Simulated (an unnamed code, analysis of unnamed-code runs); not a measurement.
# Does V_Ti go to the (010) surface of TiO2?

How does the energy of V_Ti change with depth under the (010) face of TiO2? Model: a cell of 96 host atoms with 1 Ti taken out, a symmetric slab with vacuum.

Main program and level: unnamed code; plane-wave PAW DFT, PBEsol; a slab with vacuum, neutral defects.

## 1. The starting structure

The cell holds 95 atoms: 31 Ti and 64 O. Its edges and angles: a = 9.091 Å, b = 11.039 Å, c = 22.000 Å, α = 90.0°, β = 90.0°, γ = 90.0°. It derives from TiO2 (space group Pbcn), repeated 2×2×1. Vacuum lies along c. Nearest the centre at fractional (0.471, 0.419, 0.664): O18 at 1.80 Å, O16 at 1.81 Å, O46 at 1.86 Å, O67 at 2.07 Å, O93 at 2.12 Å, Ti31 at 2.98 Å, O20 at 3.19 Å, Ti6 at 3.27 Å.

The cell's shortest repeat is 9.1 Å.

## 2. The clean slab

The slab is cut stoichiometric, symmetric and without a dipole, at the in-plane lattice of the database's bulk structure, and all its atoms relax. Miller indices refer to pymatgen's conventional standard cell, whose axes can be ordered otherwise than in the space-group symbol.

slab/input.yaml reads:

```yaml
crystal:
  lattice:
    - [4.54535, 0.0, 0.0]
    - [0.0, 5.519619, 0.0]
    - [0.0, 0.0, 22.0]
  atoms:
    - { symbol: Ti, position: [0.5, 0.6729909, 0.332641] }
    - { symbol: Ti, position: [1.0, 0.8270091, 0.4442137] }
    - { symbol: Ti, position: [0.5, 0.3270091, 0.4442137] }
    - { symbol: Ti, position: [1.0, 0.1729909, 0.332641] }
    - { symbol: Ti, position: [0.5, 0.6729909, 0.5557863] }
    - { symbol: Ti, position: [1.0, 0.8270091, 0.667359] }
    - { symbol: Ti, position: [0.5, 0.3270091, 0.667359] }
    - { symbol: Ti, position: [1.0, 0.1729909, 0.5557863] }
    - { symbol: O, position: [0.7285494, 0.6182754, 0.4818469] }
    - { symbol: O, position: [0.2285494, 0.8817246, 0.2950078] }
    - { symbol: O, position: [0.7714506, 0.8817246, 0.3702743] }
    - { symbol: O, position: [0.2714506, 0.6182754, 0.4065804] }
    - { symbol: O, position: [0.7285494, 0.3817246, 0.3702743] }
    - { symbol: O, position: [0.2285494, 0.1182754, 0.4065804] }
    - { symbol: O, position: [0.7714506, 0.1182754, 0.4818469] }
    - { symbol: O, position: [0.2714506, 0.3817246, 0.2950078] }
    - { symbol: O, position: [0.7285494, 0.6182754, 0.7049922] }
    - { symbol: O, position: [0.2285494, 0.8817246, 0.5181531] }
    - { symbol: O, position: [0.7714506, 0.8817246, 0.5934196] }
    - { symbol: O, position: [0.2714506, 0.6182754, 0.6297257] }
    - { symbol: O, position: [0.7285494, 0.3817246, 0.5934196] }
    - { symbol: O, position: [0.2285494, 0.1182754, 0.6297257] }
    - { symbol: O, position: [0.7714506, 0.1182754, 0.7049922] }
    - { symbol: O, position: [0.2714506, 0.3817246, 0.5181531] }
basis:
  ecutwfc: 420
  xc_grid: 2
hamiltonian:
  xc: pbesol
  pseudopotentials: { kind: paw, paw: { folder: soft_1 }, xc_functional: pbe }
kpoints:
  mp_grid: { grid: [4, 4, 1] }
scf:
  occupations: { method: fermi_dirac, width: 0.01 }
  max_iter: 100
relax:
  f_tol: 0.01
  max_steps: 100
  random_displacement: { amplitude: 0.03, seed: 8685 }
output:
  forces: true
  eigenvalues: true
```

Run with:

```console
$ dft run input.yaml --threads 32 --pin off --max-ram 84787MiB --backend cuda --events-out ev --progress --plain --runs-dir out --max-vram 78GiB
```

Numbers of over 12 decimals in the logs are rounded to 6 here.

Output:

```text
[... repeated set-up lines and file paths are left out, and long positions are rounded to six places ...]
[...]
Engine: dft, aarch64-unknown-linux-gnu
[...]
Pseudopotential: Ti, paw, valence charge 12, recommended cutoff 420 eV (normal), soft_1/Ti.paw
Pseudopotential: O, paw, valence charge 6, recommended cutoff 420 eV (normal), soft_1/O.paw
Functional definition: PBEsol
[...]
Crystal: 24 atoms, lattice volume = 551.949 Å³
Basis set: ecut = 420 eV, 10777 PW (Γ), exchange–correlation on 64×80×300 points (8 copies of the dense FFT grid, shifted against one another)
Bands: 120, of which v1, the nominal top of the filled ones, is band 96 counted from 1 (95 counted from 0)
[...]
k-points: 10 of 16 (time reversal used)
[...]
Functional: x = pbesol(κ = 0.804, μ = 0.123457), c = pbesol(β = 0.046)
[...]
SCF 1 converged in 14 iterations: F = -28792.488375 eV  dr2 = 1.51e-6
[...]
relax step   1: F+E_penalty+E_count = -28792.48837532 eV  Δ(F+E_penalty+E_count) = +0.000e0 eV  max|allowed force component| = 4.133e0 eV/Å  Δτ_max = 0.0000 Å  (14 SCF iters, dr2 threshold 2.50e-6 eV, [...]
[...]
relax step   9: F+E_penalty+E_count = -28795.03279621 eV  Δ(F+E_penalty+E_count) = -2.941e-4 eV  max|allowed force component| = 1.421e-2 eV/Å  Δτ_max = 0.0060 Å  (7 SCF iters, dr2 threshold 1.56e-7 eV [...]
[...]
relax step  10: F+E_penalty+E_count = -28795.03283576 eV  Δ(F+E_penalty+E_count) = -3.955e-5 eV  max|allowed force component| = 6.556e-3 eV/Å  Δτ_max = 0.0014 Å  (6 SCF iters, accepted)
SCF converged after 6 iterations
[...]
--- Relaxed structure (10 steps of the walk, 10 accepted, 0 SCFs on fresh bases) ---
[...]
```

The job ended after 10 s (1 × NVIDIA GB200 with 32 threads of Arm Neoverse V2, shared host; peak memory 1.2 GiB; 61 s of CPU time).

Step by step:

```
step  energy less that of the first step (eV)  largest force component (eV/Å)
   1                                   0.0000                          4.1332
   2                                  -1.6414                          2.2138
   3                                  -2.3617                          1.1535
   4                                  -2.4640                          0.6135
   5                                  -2.4879                          0.2511
   6                                  -2.5402                          0.0924
   7                                  -2.5436                          0.0440
   8                                  -2.5441                          0.0262
   9                                  -2.5444                          0.0142
  10                                  -2.5445                          0.0066
```

The atoms that moved most (Å, from the sites as typed, ahead of the random displacement, the mean shift of all atoms taken out):

```
atom      dx      dy      dz  length
 Ti4   0.262  -0.054   0.078   0.278
 Ti7   0.262   0.053  -0.078   0.278
 Ti6  -0.262   0.054  -0.078   0.278
 Ti1  -0.261  -0.053   0.078   0.278
 O17   0.153  -0.175  -0.072   0.244
 O23  -0.153  -0.175  -0.072   0.244
 O10   0.153   0.175   0.072   0.244
 O16  -0.153   0.175   0.072   0.243
```

Final coordinates:

```
Ti O
1.0
     4.54535    0.00000    0.00000
     0.00000    5.51962    0.00000
     0.00000    0.00000   22.00000
Ti O
8 16
Direct
  0.44159 0.66378 0.33618
  0.96207 0.83787 0.44249
  0.53613 0.33786 0.44249
  0.05673 0.16377 0.33617
  0.46207 0.66312 0.55750
  0.94157 0.83718 0.66382
  0.55667 0.33718 0.66383
  0.03612 0.16311 0.55750
  0.72308 0.61967 0.48183
  0.26139 0.91393 0.29827
  0.77950 0.88052 0.36775
  0.26563 0.63155 0.40915
  0.71866 0.38053 0.36775
  0.23258 0.13151 0.40915
  0.77509 0.11965 0.48183
  0.23688 0.41393 0.29828
  0.76141 0.58700 0.70172
  0.22308 0.88130 0.51817
  0.76565 0.86942 0.59085
  0.27952 0.62044 0.63225
  0.73255 0.36941 0.59085
  0.21865 0.12042 0.63225
  0.73685 0.08700 0.70172
  0.27508 0.38131 0.51817
```

With the common shift taken out, atoms move by up to 0.28 Å from the bulk-cut sites, and by up to 0.08 Å along the normal.

On a dense mesh the slab's energy differs by under 1 meV an atom, so the sampling is kept; the layers are compared at one sampling, where most of this error should cancel, which was not tested.

## 3. Does the supercell reconstruct?

The clean supercell is relaxed from displaced atoms, since a reconstruction that only the larger cell allows would otherwise be counted to the defect.

pristine.relax/input.yaml reads:

```yaml
crystal:
  lattice:
    - [9.0907, 0.0, 0.0]
    - [0.0, 11.039238, 0.0]
    - [0.0, 0.0, 22.0]
  atoms:
    - { symbol: Ti, position: [0.22079335, 0.33189214, 0.33617529] }
    - { symbol: Ti, position: [0.48103563, 0.41893412, 0.44248979] }
    - { symbol: Ti, position: [0.26806648, 0.16892938, 0.44248835] }
    - { symbol: Ti, position: [0.52836648, 0.08188267, 0.33616684] }
[... 86 atom lines left out ...]
    - { symbol: O, position: [0.88282525, 0.93470867, 0.59084683] }
    - { symbol: O, position: [0.63975907, 0.8102215, 0.6322543] }
    - { symbol: O, position: [0.86627614, 0.68470603, 0.59084839] }
    - { symbol: O, position: [0.60932635, 0.56021077, 0.63224629] }
    - { symbol: O, position: [0.86842402, 0.54349918, 0.70171713] }
    - { symbol: O, position: [0.63754048, 0.69065306, 0.5181721] }
basis:
  ecutwfc: 420
  xc_grid: 2
hamiltonian:
  xc: pbesol
  pseudopotentials: { kind: paw, paw: { folder: soft_1 }, xc_functional: pbe }
kpoints:
  mp_grid: { grid: [2, 2, 1] }
scf:
  occupations: { method: fermi_dirac, width: 0.01 }
  max_iter: 100
output:
  forces: true
relax:
  f_tol: 0.015
  max_steps: 80
  random_displacement: { amplitude: 0.05, seed: 8694 }
```

Output:

```text
[...]
Crystal: 96 atoms, lattice volume = 2207.797 Å³
Basis set: ecut = 420 eV, 43131 PW (Γ), exchange–correlation on 128×150×300 points (8 copies of the dense FFT grid, shifted against one another)
Bands: 480, of which v1, the nominal top of the filled ones, is band 384 counted from 1 (383 counted from 0)
[...]
k-points: 4
[...]
SCF iter  14: F=-115177.894283 eV  HF=-115177.894279 eV  |F-HF|=3.95e-6  |Δ(HF+E_count)|=   1.12e-5  Δρ=1.61e-5  dr2=3.90e-6  ethr=7.32e-10  ⟨swp⟩=4.0  Hψ=5687  notcnv=0
SCF 1 converged in 14 iterations: F = -115177.894283 eV  dr2 = 3.90e-6
[...]
relax step   1: F+E_penalty+E_count = -115177.89428308 eV  Δ(F+E_penalty+E_count) = +0.000e0 eV  max|allowed force component| = 2.364e0 eV/Å  Δτ_max = 0.0000 Å  (14 SCF iters, dr2 threshold 5.63e-6 eV [...]
[...]
SCF 2 converged in 7 iterations: F = -115179.622914 eV  dr2 = 6.63e-5
[...]
SCF 6 converged in 7 iterations: F = -115180.131356 eV  dr2 = 7.52e-8
[...]
relax step   6: F+E_penalty+E_count = -115180.13135573 eV  Δ(F+E_penalty+E_count) = -1.998e-4 eV  max|allowed force component| = 6.624e-3 eV/Å  Δτ_max = 0.0040 Å  (7 SCF iters, accepted)
[...]
SCF converged after 7 iterations
[...]
```

Run time: 13 s. Hardware: 1 × NVIDIA GB200 with 32 threads; peak memory 1.8 GiB; 44 s of CPU time.

Atoms end at most 0.00 Å from the small cell's positions, so the small cell's structure is at least a local minimum.

## 4. The defect, layer by layer

Each layer's defect is relaxed from random displacements, at more than one total moment, because the electrons or holes left behind may pair or not. Layer 1 is shown in full.

layer1_M0.relax/input.yaml reads:

```yaml
crystal:
  lattice:
    - [9.0907, 0.0, 0.0]
    - [0.0, 11.039238, 0.0]
    - [0.0, 0.0, 22.0]
  atoms:
    - { symbol: Ti, position: [0.22071169, 0.33180367, 0.33616944] }
    - { symbol: Ti, position: [0.48101425, 0.41890101, 0.44249757] }
[... 2 atom lines left out ...]
    - { symbol: Ti, position: [0.23100973, 0.33155288, 0.55751047] }
    - { symbol: Ti, position: [0.27835434, 0.1686247, 0.66382475] }
    - { symbol: Ti, position: [0.51809506, 0.08156672, 0.55752846] }
    - { symbol: O, position: [0.36152144, 0.30980179, 0.48181582] }
[... 7 atom lines left out ...]
    - { symbol: O, position: [0.38071134, 0.29344487, 0.70172523] }
    - { symbol: O, position: [0.11154799, 0.44067994, 0.51816998] }
    - { symbol: O, position: [0.38277802, 0.43472607, 0.59084204] }
    - { symbol: O, position: [0.1397428, 0.3101278, 0.63222745] }
    - { symbol: O, position: [0.36628807, 0.18473415, 0.5908403] }
    - { symbol: O, position: [0.1093266, 0.06013501, 0.63223452] }
    - { symbol: O, position: [0.36829431, 0.04343817, 0.70172847] }
    - { symbol: O, position: [0.13755312, 0.19065559, 0.51814414] }
[... 4 atom lines left out ...]
    - { symbol: Ti, position: [0.23101754, 0.8315813, 0.55751438] }
    - { symbol: Ti, position: [0.47071219, 0.91863254, 0.6638387] }
    - { symbol: Ti, position: [0.27837385, 0.6686351, 0.66383476] }
    - { symbol: Ti, position: [0.51809117, 0.58157486, 0.55751134] }
[... 6 atom lines left out ...]
    - { symbol: O, position: [0.38757399, 0.55981143, 0.48182087] }
[... 1 atom line left out ...]
    - { symbol: O, position: [0.38075871, 0.79345401, 0.70173537] }
[... 1 atom line left out ...]
    - { symbol: O, position: [0.38280436, 0.93474202, 0.59084934] }
    - { symbol: O, position: [0.13976769, 0.81015849, 0.63225801] }
    - { symbol: O, position: [0.36628497, 0.68471279, 0.59085128] }
    - { symbol: O, position: [0.10931836, 0.56015665, 0.63225348] }
    - { symbol: O, position: [0.36836371, 0.54345543, 0.70172533] }
    - { symbol: O, position: [0.13756923, 0.69067731, 0.51817431] }
[... 4 atom lines left out ...]
    - { symbol: Ti, position: [0.73100858, 0.33157969, 0.55752974] }
    - { symbol: Ti, position: [0.97071273, 0.4186635, 0.66383367] }
    - { symbol: Ti, position: [0.77841883, 0.1686236, 0.66384333] }
[... 1 atom line left out ...]
    - { symbol: O, position: [0.86152894, 0.30983506, 0.48183786] }
[... 7 atom lines left out ...]
    - { symbol: O, position: [0.88079232, 0.29345153, 0.70172784] }
    - { symbol: O, position: [0.61152548, 0.44064536, 0.51815843] }
    - { symbol: O, position: [0.88278518, 0.43474603, 0.5908492] }
    - { symbol: O, position: [0.63976554, 0.31015669, 0.63226337] }
    - { symbol: O, position: [0.86630061, 0.18473125, 0.59084741] }
    - { symbol: O, position: [0.60933209, 0.06014724, 0.63226242] }
    - { symbol: O, position: [0.86838418, 0.04345189, 0.70173505] }
    - { symbol: O, position: [0.63758237, 0.19065953, 0.51817721] }
[... 6 atom lines left out ...]
    - { symbol: Ti, position: [0.77836957, 0.66866048, 0.6638352] }
    - { symbol: Ti, position: [1.01808492, 0.58158304, 0.55751309] }
[... 8 atom lines left out ...]
    - { symbol: O, position: [0.88075909, 0.7934579, 0.70173583] }
[... 2 atom lines left out ...]
    - { symbol: O, position: [0.63975276, 0.81014662, 0.63224642] }
    - { symbol: O, position: [0.86630031, 0.68475738, 0.59085202] }
    - { symbol: O, position: [0.60933273, 0.56014436, 0.63222946] }
    - { symbol: O, position: [0.86830036, 0.54344904, 0.70172814] }
    - { symbol: O, position: [0.63756564, 0.69067366, 0.51816163] }
basis:
  ecutwfc: 420
  xc_grid: 2
hamiltonian:
  xc: pbesol
  pseudopotentials: { kind: paw, paw: { folder: soft_1 }, xc_functional: pbe }
kpoints:
  mp_grid: { grid: [2, 2, 1] }
scf:
  occupations: { method: fermi_dirac, width: 0.01 }
  max_iter: 100
output:
  forces: true
relax:
  f_tol: 0.03
  max_steps: 90
  random_displacement: { amplitude: 0.05, seed: 8686 }
```

Output:

```text
[...]
Crystal: 95 atoms, lattice volume = 2207.797 Å³
Basis set: ecut = 420 eV, 43131 PW (Γ), exchange–correlation on 128×150×300 points (8 copies of the dense FFT grid, shifted against one another)
Bands: 473, of which v1, the nominal top of the filled ones, is band 378 counted from 1 (377 counted from 0)
[...]
k-points: 4
[...]
SCF 1 converged in 31 iterations: F = -112687.816722 eV  dr2 = 2.50e-6
[...]
relax step   1: F+E_penalty+E_count = -112687.81672171 eV  Δ(F+E_penalty+E_count) = +0.000e0 eV  max|allowed force component| = 2.227e0 eV/Å  Δτ_max = 0.0000 Å  (31 SCF iters, dr2 threshold 2.25e-5 eV [...]
[...]
relax step   8: F+E_penalty+E_count = -112692.73644990 eV  Δ(F+E_penalty+E_count) = -6.633e-1 eV  max|allowed force component| = 2.598e0 eV/Å  Δτ_max = 0.1945 Å  (15 SCF iters, dr2 threshold 1.00e-4 e [...]
[...]
relax step  26: F+E_penalty+E_count = -112693.96139517 eV  Δ(F+E_penalty+E_count) = -5.985e-4 eV  max|allowed force component| = 2.332e-2 eV/Å  Δτ_max = 0.0128 Å  (16 SCF iters, accepted)
[...]
```

The job ended after 59 s (1 × NVIDIA GB200 with 32 threads; peak memory 1.6 GiB; 3.5 min of CPU time).

Step by step (22 of 26):

```
step  energy less that of the first step (eV)  largest force component (eV/Å)
   1                                   0.0000                          2.2267
   2                                  -1.9542                          1.7922
   3                                  -3.0375                          1.1061
   5                                  -3.6534                          0.6907
   6                                  -3.8869                          0.8346
   7                                  -4.2564                          1.5121
   8                                  -4.9197                          2.5978
   9                                  -5.5076                          2.1629
  11                                  -5.8150                          1.7431
  12                                  -5.9462                          0.8917
  13                                  -5.9913                          0.1796
  14                                  -5.9422                          0.4324
  15                                  -6.0084                          0.0718
  16                                  -6.0104                          0.2369
  18                                  -6.0360                          0.1513
  19                                  -6.0575                          0.6862
  20                                  -6.0598                          0.4910
  21                                  -6.0207                          0.6505
  22                                  -6.1223                          0.2676
  24                                  -6.1175                          0.3273
  25                                  -6.1441                          0.0365
  26                                  -6.1447                          0.0233
```

Relaxation steps 14, 21, 24 were tried and not accepted.

The atoms that moved most (Å, from the sites as typed, ahead of the random displacement, the mean shift of all atoms taken out):

```
atom      dx      dy      dz  length
 O16  -1.679  -0.374  -0.428   1.773
 Ti6   0.102  -0.725  -0.310   0.795
 O46  -0.510   0.129   0.319   0.615
 Ti5   0.299   0.074  -0.114   0.328
 O42  -0.109   0.224   0.205   0.323
 O22   0.246  -0.044   0.160   0.297
Ti53  -0.122   0.201   0.145   0.276
 O19   0.045   0.190   0.135   0.238
```

The atoms nearest to the centre after the run:

```
atom  distance (Å)
 O18         1.929
 O67         2.289
 O93         2.295
 O46         2.386
Ti31         2.768
 O20         3.061
 O16         3.080
 O19         3.181
 Ti5         3.215
```

Among the atoms that came to bonding distance: O19–O16 1.31 Å (from 2.68).

All relaxations:

```
layer  depth (Å)  moment (μB)    outcome  structures computed  largest displacement from the input (Å)     time
    1       0.83            0  converged                   26                                     1.77     59 s
    1       0.83            2  converged                   34                                     1.88  2.1 min
    2       3.17            0  converged                   24                                     1.13     69 s
    2       3.17            2  converged                   26                                     1.05  1.7 min
```

The relaxation ends 65 meV an atom lower than the displaced start, with a largest force component of 0.023 eV/Å.

(Continued in part 2 of 2.)

[Logs are printed without paths, hosts, clocks, repeated set-up lines and the standing remarks that a program may print on its own settings, such as how far it seeks lower states.]

[Hosts, paths, dates, database ids (printed as entryN), source tags and the programs' standing remarks are cut or masked in the printed files.]

[Maps of the electrostatic potential energy from the unnamed code leave out the sawtooth potential of an applied field or a dipole correction, so their vacuum need not be flat.]
